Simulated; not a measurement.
A single layer of Gd$_{2}$CBr$_{2}$ after relaxation:

```
Gd C Br
1.0
     3.78393    0.00000    0.00000
    -1.89197    3.27698    0.00000
     0.00000    0.00000   37.84902
Gd C Br
2 1 2
Direct
  0.33333 0.66667 0.48512
  0.66667 0.33333 0.41319
  0.00000 0.00000 0.44915
  0.66667 0.33333 0.53672
  0.33333 0.66667 0.36159
```

The calculation used an electronic-structure code, DFT PBE+U+D3(BJ), scalar-relativistic, plane waves, PAW. Settings: cutoff 420 eV, Γ-centred mesh 12×12×1 on the computed 5-atom cell, Gaussian smearing of 0.02 eV; U_eff Gd 6.00 eV on the f shells (Löwdin-orthogonalised atomic orbitals); collinear spin with starting moments 7.7 7.7 -0.2 0.0 0.0 μB. The sheet is isolated along c (Coulomb cut-off).

* Band gap on the sampled k points: 0.41 eV
* Least direct gap: 0.44 eV
* Ionisation potential from the Kohn-Sham band edge: 5.65 eV
* Electron affinity from the Kohn-Sham band edge: 5.25 eV
* Moment: 14.00 μB per cell

The state reached may not be the lowest one. Spin-orbit coupling is left out, which matters for the bands of heavy elements. The sheet is a generated trial structure of the M2XT2 type, which may not exist. Gaps are read on the k points sampled, so a band crossing between them can be missed.

Cost: the PBE+U+D3(BJ) single point behind this (5 atoms in its input) took 98 s (wall time) on 8 threads of Arm Neoverse N1, with a peak memory of 2.7 GiB. Launch command: `dft run input.yaml --threads 8 --pin off --max-ram 14336MiB --backend cpu --events-out ev --progress --plain --runs-dir out`. The host was shared, so the time is rough. The program was a development build.
